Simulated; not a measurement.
Method: DFT PBE, scalar-relativistic, plane waves, PAW. All cells share a 420 eV cutoff and Γ-centred k meshes spaced at most about 0.3 Å⁻¹ (about 0.25 or finer for metals, 2π included). Collinear spin in cells that started with moments and kept them past the coarse steps, no spin elsewhere.

These are static total energies at zero pressure. All come from trial cells, and lower structures may exist.

Problem. These unrelaxed guesses for SiRuCl are each relaxed within their symmetry. Order them by the energy at which they end, lowest first.
A.

```xyz
6
Lattice="4.4240 0.0000 0.0000 0.0000 4.4240 0.0000 0.0000 0.0000 6.8049" Properties=species:S:1:pos:R:3 pbc="T T T"
Si    2.2120    0.0000    1.2566
Si    0.0000    2.2120    5.5483
Ru    0.0000    2.2120    2.5380
Ru    2.2120    0.0000    4.2669
Cl    2.2120    2.2120    0.0000
Cl    0.0000    0.0000    0.0000
```

B.

```xyz
3
Lattice="3.7338 0.0000 0.0000 0.0000 3.7595 0.0000 0.0000 0.0000 3.7883" Properties=species:S:1:pos:R:3 pbc="T T T"
Si    1.8669    1.8798    0.0000
Ru    1.8669    1.8798    1.8942
Cl    0.0000    0.0000    0.0000
```

C.

```xyz
6
Lattice="4.2452 0.0000 0.0000 -2.1226 3.6765 0.0000 0.0000 0.0000 7.6061" Properties=species:S:1:pos:R:3 pbc="T T T"
Si    0.0000    2.4510    1.9015
Si    2.1226    1.2255    5.7046
Ru    0.0000    0.0000    0.0000
Ru    0.0000    0.0000    3.8030
Cl    0.0000    2.4510    5.7046
Cl    2.1226    1.2255    1.9015
```

D.

```xyz
6
Lattice="3.8338 0.0000 0.0000 0.0000 3.8338 0.0000 0.0000 0.0000 7.1750" Properties=species:S:1:pos:R:3 pbc="T T T"
Si    1.9169    1.9169    0.0000
Si    1.9169    1.9169    3.5875
Ru    1.9169    0.0000    3.5875
Ru    0.0000    1.9169    0.0000
Cl    0.0000    0.0000    5.3813
Cl    0.0000    0.0000    1.7938
```

Solution. D (ends in P4_2/mmc, 0 meV/atom), A (ends in P4/nmm, 173 meV/atom), B (ends in Pmmm, 288 meV/atom), C (ends in P6_3/mmc, 0.55 eV/atom). Even the lowest end lies +0.59 eV/atom against the elements.

The magnetic state reached may not be the lowest. Cells relaxed within their symmetry can be saddle points. Some candidate types were left out of the draw beforehand, so a known form may be missing.

Time and hardware: 4 of the runs behind this (PBE cell relaxation; inputs of 3 to 6 atoms) took 55 s to 4.2 min of wall time each, on one thread of Arm Neoverse V1. Launch command: `dft run input.yaml --threads 1 --pin off --max-ram 2560MiB --backend cpu --events-out ev --progress --plain --runs-dir out`. The hosts were shared, and the program was a development build.
